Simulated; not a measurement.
# ScRe2: a short molecular-dynamics run

What does ScRe2 do over 60 steps of 0.5 fs at constant energy, with velocities drawn for 1200 K? The cell is a distorted structure of 12 atoms, taken as it stands, without a relaxation.

All numbers below are computed with an electronic-structure code (DFT PBE, plane waves, PAW, scalar-relativistic, no spin polarisation).

## (1) The system as given

The cell holds 12 atoms (Re8Sc4): a = 5.129 Å, b = 5.398 Å, c = 8.512 Å, α = 91.29°, β = 88.50°, γ = 119.87°.

As a file:

```xyz
12
Lattice="5.1285 -0.0695 0.0677 -2.6244 4.7173 -0.0602 0.1104 -0.0495 8.5107" Properties=species:S:1:pos:R:3 pbc="T T T"
Re   -0.0061    0.0369    0.0196
Re   -2.5278    4.6905    4.1315
Sc   -0.0383    3.1550    0.5208
Sc    2.6400    1.5386    4.8078
Sc   -0.0093    3.0562    3.7105
Sc    2.6436    1.4997    7.9695
Re    2.5689    3.0903    2.1961
Re   -1.2337    3.8103    6.3214
Re    1.2533    0.7703    2.1414
Re    0.1008    1.5165    6.3493
Re    3.8622    0.7213    2.1742
Re    1.2855    3.8386    6.4319
```

## (2) The run

input.yaml reads:

```yaml
crystal:
  lattice:
    - [5.128526, -0.069453, 0.067716]
    - [-2.624411, 4.717257, -0.06015]
    - [0.11038, -0.049487, 8.510702]
  atoms:
    - { symbol: Re, position: [0.002807, 0.007891, 0.002335] }
    - { symbol: Re, position: [0.00803, 0.999602, 0.492452] }
    - { symbol: Sc, position: [0.336294, 0.674431, 0.063288] }
    - { symbol: Sc, position: [0.677702, 0.342045, 0.561938] }
    - { symbol: Sc, position: [0.325087, 0.657256, 0.43804] }
    - { symbol: Sc, position: [0.668121, 0.337556, 0.933477] }
    - { symbol: Re, position: [0.838323, 0.670127, 0.256103] }
    - { symbol: Re, position: [0.161921, 0.817949, 0.74725] }
    - { symbol: Re, position: [0.326348, 0.170717, 0.25022] }
    - { symbol: Re, position: [0.173409, 0.331864, 0.747004] }
    - { symbol: Re, position: [0.833566, 0.167793, 0.250025] }
    - { symbol: Re, position: [0.659821, 0.831375, 0.756363] }
kpoints:
  mp_grid: { grid: [3, 3, 2] }
magnetization:
  spin_polarized: false
scf:
  occupations: { method: fermi_dirac, width: 0.1 }
  lower_state_search: light
hamiltonian:
  pseudopotentials: { kind: paw }
  xc: pbe
basis:
  ecutwfc: 420
md:
  timestep: 0.5
  n_steps: 60
  ensemble: nve
  temperature: 1200.0
  initial_velocities: maxwell_boltzmann
  seed: 862500
```

Started as:

```console
$ dft run input.yaml --threads 2 --pin off --max-ram 2560MiB --backend cpu --events-out ev --progress --plain --runs-dir out
```

Log (excerpt; [...] marks lines left out):

```text
Warning: md: disabling space-group detection — thermal motion breaks the input geometry's symmetry, so no spatial operation reduces the k-mesh or symmetrises the density; time reversal is kept, so that k and −k are solved as one point where they differ and the mesh holds both, and exact [...]
Warning: RAYON_NUM_THREADS=2 ignored (pool sized by the plan → 2); use --threads N
[...]
Pseudopotentials: kind: paw
Pseudopotential: Re, paw, valence charge 15, recommended cutoff 420 eV (normal), Re.paw
Pseudopotential: Sc, paw, valence charge 11, recommended cutoff 420 eV (normal), Sc.paw
Functional definition: PBE
[...]
Crystal: 12 atoms, lattice volume = 204.303 Å³
Basis set: ecut = 420 eV, 3983 PW (Γ), exchange–correlation on 72×80×120 points (8 copies of the dense FFT grid, shifted against one another)
Bands: 99, of which v1, the nominal top of the filled ones, is band 82 counted from 1 (81 counted from 0)
Symmetry: 1 space group operations
k-points: 10 of 18 (time reversal used)
[...]
SCF iter   1: F=—  HF=-95491.125302 eV  |F-HF|=—  |Δ(HF+E_count)|=         —  Δρ=7.49e-3  dr2=2.59e-1  ethr=1.77e-3  ⟨swp⟩=4.8  Hψ=3249  notcnv=0
[...]
md step     0: t =     0.00 fs  T =  1200.0 K  F+E_penalty+E_count = -95491.08909039 eV  E_kin = 1.706232 eV  conserved = -95489.38285840 eV  (8 SCF iters)
[...]
md step     6: t =     3.00 fs  T =  1187.0 K  F+E_penalty+E_count = -95491.07063818 eV  E_kin = 1.687783 eV  conserved = -95489.38285502 eV  (2 SCF iters)
md step     7: t =     3.50 fs  T =  1183.5 K  F+E_penalty+E_count = -95491.06557914 eV  E_kin = 1.682725 eV  conserved = -95489.38285447 eV  (2 SCF iters)
```

## (3) The log goes on

Output, continued (excerpt; [...] marks lines left out):

```text
md step     8: t =     4.00 fs  T =  1179.5 K  F+E_penalty+E_count = -95491.05997753 eV  E_kin = 1.677124 eV  conserved = -95489.38285391 eV  (2 SCF iters)
[...]
md step    21: t =    10.50 fs  T =  1096.7 K  F+E_penalty+E_count = -95490.94215577 eV  E_kin = 1.559310 eV  conserved = -95489.38284624 eV  (2 SCF iters)
[...]
md step    34: t =    17.00 fs  T =   967.0 K  F+E_penalty+E_count = -95490.75782525 eV  E_kin = 1.374991 eV  conserved = -95489.38283442 eV  (2 SCF iters)
[...]
md step    47: t =    23.50 fs  T =   814.4 K  F+E_penalty+E_count = -95490.54082874 eV  E_kin = 1.158010 eV  conserved = -95489.38281853 eV  (2 SCF iters)
[...]
md step    59: t =    29.50 fs  T =   679.5 K  F+E_penalty+E_count = -95490.34900099 eV  E_kin = 0.966196 eV  conserved = -95489.38280475 eV  (2 SCF iters)
[...]
md step    60: t =    30.00 fs  T =   669.3 K  F+E_penalty+E_count = -95490.33446934 eV  E_kin = 0.951666 eV  conserved = -95489.38280382 eV  (6 SCF iters)
SCF converged after 6 iterations
Free energy (F): -95490.334469 eV
[...]
E sigma→0 (E₀):  -95490.211371 eV
Entropy (-TS):   -0.246197 eV (-20.516 meV/atom)
Fermi energy:    18.288920 eV
[...]
--- Forces (eV/Å), atoms counted from 1 ---
  atom   1  Re    -0.11827367    -0.18336187    -1.42093640
  atom   2  Re    -0.35468358    -0.79339170    -1.40001668
  atom   3  Sc     0.42344686    -1.29339911    -0.60987462
  atom   4  Sc    -0.10496792    -1.10266816    -1.85636656
  atom   5  Sc    -0.40206155     1.80117692     2.09853155
  atom   6  Sc    -0.49411549     0.33470444     0.94319402
  atom   7  Re     1.17947889    -0.86597364    -0.00524577
  atom   8  Re     1.65552387     1.15404449     0.80438923
[...]
--- MD trajectory: 60 steps, t = 0.0 → 30.0 fs ---
  final state: T = 669.3 K   F+E_penalty+E_count = -95490.33446934 eV   E_kin = 0.951666 eV
  conserved energy: peak-to-peak 5.458e-5 eV (4.548e-6 eV/atom) over 30.0 fs
```

Wall time 4.1 min (2 threads of Arm Neoverse V2, shared host); peak memory 0.7 GiB.

## (4) Frames and traces

One step in 5; energies are changes from step 0; msd is the mean square displacement from the start, the centre of mass held:

```
time (fs)  T (K)  potential energy change (meV/atom)  total energy change (meV/atom)  msd Sc (Å²)  msd Re (Å²)
      0.0   1200                                 0.0                            0.00        0.000        0.000
      2.5   1190                                 1.2                            0.00        0.001        0.000
      5.0   1171                                 3.5                            0.00        0.002        0.000
      7.5   1142                                 6.9                            0.00        0.005        0.001
     10.0   1105                                11.3                            0.00        0.009        0.001
     12.5   1061                                16.5                            0.00        0.013        0.002
     15.0   1011                                22.4                            0.00        0.018        0.002
     17.5    956                                28.9                            0.00        0.024        0.003
     20.0    898                                35.8                            0.00        0.029        0.004
     22.5    838                                42.9                            0.00        0.034        0.005
     25.0    779                                49.9                            0.00        0.038        0.007
     27.5    722                                56.6                            0.00        0.042        0.008
     30.0    669                                62.9                            0.00        0.045        0.010
```

time (fs), T (K) and a bar:
```
      0.0       1200 ##############################
      1.5       1195 ##############################
      2.5       1190 #############################
      4.0       1180 #############################
      5.0       1171 ############################
      6.5       1154 ###########################
      8.0       1135 ##########################
      9.0       1121 ##########################
     10.5       1097 ########################
     11.5       1079 #######################
     13.0       1051 ######################
     14.5       1021 ####################
     15.5       1000 ###################
     17.0        967 #################
     18.5        933 ###############
     19.5        909 ##############
     21.0        874 ############
     22.0        850 ##########
     23.5        814 ########
     25.0        779 ######
     26.0        756 #####
     27.5        722 ###
     28.5        701 ##
     30.0        669
```

## (5) Snapshots as a file

Positions (Å) and forces (eV/Å):

```xyz
12
Lattice="5.129 -0.069 0.068 -2.624 4.717 -0.060 0.110 -0.049 8.511" Properties=species:S:1:pos:R:3:forces:R:3 pbc="T T T" time_fs=4.0 T=1180 dE=0.0291
Re   -0.002    0.041    0.026    0.010   -0.390   -0.771
Re   -2.528    4.696    4.148   -0.621   -0.296    1.587
Sc   -0.048    3.185    0.528    0.069   -0.198   -0.108
Sc    2.643    1.551    4.841   -0.237   -0.741   -0.319
Sc   -0.004    3.018    3.666    0.338    0.781    0.375
Sc    2.655    1.490    7.954   -0.127   -0.143    0.503
Re    2.556    3.097    2.194   -0.175   -2.702   -0.624
Re   -1.245    3.801    6.318    1.112    0.312    0.395
Re    1.263    0.765    2.142    3.365    1.674   -0.451
Re    0.105    1.524    6.339   -0.380    0.857    0.160
Re    3.865    0.725    2.169   -2.707    1.255   -0.032
Re    1.287    3.826    6.434   -0.648   -0.408   -0.717
12
Lattice="5.129 -0.069 0.068 -2.624 4.717 -0.060 0.110 -0.049 8.511" Properties=species:S:1:pos:R:3:forces:R:3 pbc="T T T" time_fs=7.5 T=1142 dE=0.0827
Re    0.001    0.045    0.032   -0.012   -0.362   -1.003
Re   -2.529    4.700    4.163   -0.584   -0.378    1.229
Sc   -0.057    3.210    0.533    0.133   -0.373   -0.200
Sc    2.644    1.560    4.869   -0.236   -0.862   -0.613
Sc    0.002    2.987    3.628    0.257    1.005    0.664
Sc    2.665    1.481    7.942   -0.208   -0.085    0.639
Re    2.544    3.102    2.192   -0.021   -2.660   -0.500
Re   -1.253    3.794    6.315    1.305    0.421    0.469
Re    1.274    0.762    2.142    3.144    1.648   -0.367
Re    0.109    1.531    6.331   -0.440    0.737    0.301
Re    3.865    0.729    2.164   -2.627    1.181    0.064
Re    1.288    3.816    6.435   -0.710   -0.272   -0.683
12
Lattice="5.129 -0.069 0.068 -2.624 4.717 -0.060 0.110 -0.049 8.511" Properties=species:S:1:pos:R:3:forces:R:3 pbc="T T T" time_fs=11.0 T=1088 dE=0.1591
Re    0.004    0.048    0.036   -0.030   -0.326   -1.192
Re   -2.531    4.705    4.179   -0.545   -0.456    0.834
Sc   -0.065    3.235    0.539    0.194   -0.545   -0.291
Sc    2.645    1.567    4.895   -0.229   -0.962   -0.897
Sc    0.008    2.959    3.592    0.162    1.206    0.947
Sc    2.675    1.472    7.931   -0.282   -0.025    0.759
Re    2.532    3.104    2.190    0.146   -2.533   -0.383
Re   -1.261    3.786    6.313    1.466    0.536    0.543
Re    1.288    0.759    2.142    2.833    1.570   -0.288
Re    0.112    1.538    6.323   -0.496    0.591    0.452
Re    3.863    0.734    2.159   -2.466    1.066    0.152
Re    1.289    3.805    6.436   -0.753   -0.122   -0.637
12
Lattice="5.129 -0.069 0.068 -2.624 4.717 -0.060 0.110 -0.049 8.511" Properties=species:S:1:pos:R:3:forces:R:3 pbc="T T T" time_fs=15.0 T=1011 dE=0.2692
Re    0.008    0.051    0.041   -0.049   -0.282   -1.348
Re   -2.533    4.709    4.198   -0.500   -0.542    0.353
Sc   -0.073    3.261    0.544    0.260   -0.733   -0.392
Sc    2.646    1.571    4.923   -0.213   -1.052   -1.199
Sc    0.015    2.931    3.554    0.040    1.407    1.260
Sc    2.685    1.461    7.922   -0.354    0.047    0.873
Re    2.519    3.105    2.187    0.354   -2.298   -0.263
Re   -1.269    3.778    6.310    1.606    0.674    0.623
Re    1.305    0.758    2.142    2.373    1.427   -0.205
Re    0.116    1.547    6.313   -0.556    0.389    0.630
Re    3.860    0.740    2.153   -2.189    0.893    0.241
Re    1.289    3.792    6.436   -0.773    0.069   -0.574
12
Lattice="5.129 -0.069 0.068 -2.624 4.717 -0.060 0.110 -0.049 8.511" Properties=species:S:1:pos:R:3:forces:R:3 pbc="T T T" time_fs=19.0 T=921 dE=0.3965
Re    0.012    0.054    0.044   -0.066   -0.241   -1.439
Re   -2.535    4.714    4.217   -0.456   -0.620   -0.140
Sc   -0.081    3.285    0.547    0.318   -0.910   -0.481
Sc    2.646    1.572    4.946   -0.191   -1.112   -1.462
Sc    0.023    2.907    3.520   -0.087    1.573    1.550
Sc    2.693    1.450    7.915   -0.413    0.121    0.953
Re    2.506    3.105    2.184    0.575   -1.983   -0.163
Re   -1.276    3.770    6.308    1.693    0.814    0.692
Re    1.324    0.758    2.142    1.811    1.239   -0.130
Re    0.118    1.556    6.305   -0.609    0.154    0.808
Re    3.855    0.747    2.148   -1.818    0.687    0.319
Re    1.288    3.779    6.436   -0.758    0.279   -0.505
12
Lattice="5.129 -0.069 0.068 -2.624 4.717 -0.060 0.110 -0.049 8.511" Properties=species:S:1:pos:R:3:forces:R:3 pbc="T T T" time_fs=22.5 T=838 dE=0.5145
Re    0.015    0.057    0.046   -0.082   -0.212   -1.470
Re   -2.537    4.717    4.234   -0.421   -0.682   -0.565
Sc   -0.087    3.303    0.549    0.361   -1.051   -0.545
Sc    2.645    1.570    4.962   -0.166   -1.138   -1.647
Sc    0.030    2.891    3.495   -0.196    1.684    1.771
Sc    2.699    1.441    7.912   -0.451    0.188    0.989
Re    2.495    3.103    2.181    0.773   -1.657   -0.095
Re   -1.280    3.764    6.307    1.724    0.933    0.741
Re    1.342    0.758    2.142    1.248    1.049   -0.072
Re    0.121    1.564    6.298   -0.649   -0.074    0.956
Re    3.849    0.754    2.143   -1.424    0.489    0.378
Re    1.287    3.768    6.436   -0.715    0.473   -0.443
12
Lattice="5.129 -0.069 0.068 -2.624 4.717 -0.060 0.110 -0.049 8.511" Properties=species:S:1:pos:R:3:forces:R:3 pbc="T T T" time_fs=26.0 T=756 dE=0.6313
Re    0.018    0.059    0.047   -0.098   -0.193   -1.465
Re   -2.540    4.720    4.251   -0.388   -0.738   -0.970
Sc   -0.092    3.319    0.549    0.395   -1.175   -0.589
Sc    2.644    1.565    4.974   -0.139   -1.138   -1.778
Sc    0.036    2.879    3.474   -0.298    1.760    1.952
Sc    2.705    1.433    7.912   -0.478    0.256    0.990
Re    2.485    3.100    2.178    0.968   -1.299   -0.044
Re   -1.284    3.759    6.306    1.714    1.044    0.778
Re    1.360    0.759    2.141    0.629    0.846   -0.017
Re    0.122    1.572    6.291   -0.686   -0.317    1.095
Re    3.842    0.760    2.139   -0.974    0.283    0.431
Re    1.286    3.758    6.435   -0.644    0.672   -0.382
12
Lattice="5.129 -0.069 0.068 -2.624 4.717 -0.060 0.110 -0.049 8.511" Properties=species:S:1:pos:R:3:forces:R:3 pbc="T T T" time_fs=30.0 T=669 dE=0.7546
Re    0.022    0.062    0.047   -0.118   -0.183   -1.421
Re   -2.543    4.722    4.269   -0.355   -0.793   -1.400
Sc   -0.097    3.333    0.548    0.423   -1.293   -0.610
Sc    2.642    1.555    4.982   -0.105   -1.103   -1.856
Sc    0.042    2.871    3.457   -0.402    1.801    2.099
Sc    2.709    1.424    7.915   -0.494    0.335    0.943
Re    2.474    3.095    2.175    1.179   -0.866   -0.005
Re   -1.286    3.754    6.306    1.656    1.154    0.804
Re    1.382    0.761    2.141   -0.128    0.608    0.041
Re    0.124    1.581    6.285   -0.722   -0.606    1.238
Re    3.833    0.769    2.134   -0.403    0.048    0.485
Re    1.284    3.746    6.434   -0.532    0.899   -0.318
```

## (6) Results

```
                             quantity                           value
                               length              60 steps of 0.5 fs
     temperature, first and last step                  1200 and 669 K
             temperature, second half  mean 839 K, from 669 to 1011 K
        potential energy, second half     +43 meV/atom from the start
   largest change of the total energy                   0.00 meV/atom
mean square displacement, second half           Sc 0.033, Re 0.006 Å²
```

**Reading.** The temperature starts at 1200 K and averages 839 K in the second half, where it still falls, from 1011 to 669 K. The total energy strays from its start by at most 0.00 meV/atom, under 0.1 % of the mean kinetic energy, which is good for a step of 0.5 fs. No atom gets farther than 0.32 Å from its start, with the drift of the whole removed, against a typical distance of 2.5 Å between sites at the start. Settings off the usual here: scf.lower_state_search. A run of 30 fs with 12 atoms shows the motion but fixes no equilibrium value. The k-mesh is coarse.
